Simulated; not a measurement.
The calculation used DFT PBE, scalar-relativistic, plane waves, PAW. All cells share a 420 eV cutoff and Γ-centred k meshes spaced about 0.3 Å⁻¹ or finer (0.25 for metals, 2π included). No spin polarisation.

All energies are static (0 K, no zero-point motion).

Two relaxed structures of Tl₂Cu₂GeTe:

A.

```
CELL_PARAMETERS angstrom
4.31003 0.00000 0.00000
-2.15501 3.73259 0.00000
0.00000 0.00000 9.80118
ATOMIC_POSITIONS crystal
Tl 0.66667 0.33333 0.79996
Tl 0.33333 0.66667 0.20004
Cu 0.66667 0.33333 0.51685
Cu 0.33333 0.66667 0.48315
Ge 0.00000 0.00000 0.50000
Te 0.00000 0.00000 0.00000
```

B.

```
CELL_PARAMETERS angstrom
4.12820 0.00000 0.00000
0.00000 4.76558 0.00000
0.00000 0.00000 7.72565
ATOMIC_POSITIONS crystal
Tl 0.00000 0.00000 0.02116
Tl 0.50000 0.00000 0.47018
Cu 0.50000 0.50000 0.85592
Cu 0.00000 0.50000 0.32777
Ge 0.50000 0.50000 0.16131
Te 0.00000 0.50000 0.66366
```

Question: Which form is favoured at zero pressure, and by what margin per atom?

Answer: A is lower, by 64 meV/atom. A has space group P-3m1 (No. 164), 26.3 Å³/atom and no gap on its mesh; B has space group Pmm2 (No. 25), 25.3 Å³/atom and no gap. Counting Ge or Te atoms around Cu and Tl (for each partner element, those within 1.25 times its shortest distance or 1.15 times the sum of covalent radii, where it is the nearest in units of that sum or under 1.3; the shortest distance is added where it exceeds 1.18 times the sum of covalent radii; a slash parts the counts of unlike sites), A has Tl 3, Cu 3 and B has Tl 6 from 3.3 Å/6 from 3.4 Å, Cu 3. The lower one is the more open, so pressure narrows the difference. In A, Tl is surrounded by 1 Cu at 2.77 Å and 3 Te at 3.17 Å; Cu has 3 Ge at 2.49 Å, 3 Cu at 2.51 Å and 1 Tl at 2.77 Å; around Ge lie 6 Cu at 2.49 Å; Te is surrounded by 6 Tl at 3.17 Å. In B, Tl on its first site has 4 Ge at 3.33 Å, 6 Cu at 3.36–3.40 Å, 2 Te at 3.65 Å and 4 Tl at 4.04–4.13 Å; Cu on its first site has 1 Ge at 2.36 Å, 2 Te at 2.54 Å, 4 Tl at 3.40 Å and 2 Tl at 3.82 Å; around Ge lie 3 Cu at 2.36–2.43 Å and 6 Tl at 3.33–3.37 Å; around Te lie 3 Cu at 2.54–2.59 Å and 6 Tl at 3.49–3.65 Å; 2 more sites not described. Both come from trial cells of a structure search.

Spin–orbit coupling, which can matter for Te and Tl, is left out. With atoms moved at random, A came back. B had no clear such test and can be a saddle point.

Wall time of the runs, where recorded: PBE cell relaxation (2 runs, 6 atoms), 67 to 94 s each on one thread; PBE phonon run, 8.2 min on 3 threads. They ran on AMD EPYC 9R45 (Zen 5). Launch command of the longest: `dft run input.yaml --threads 3 --pin off --max-ram 7680MiB --backend cpu --events-out ev --progress --plain --runs-dir out`. This isn't a like-for-like benchmark. The hosts were shared, so the times are rough. The program was a development build.
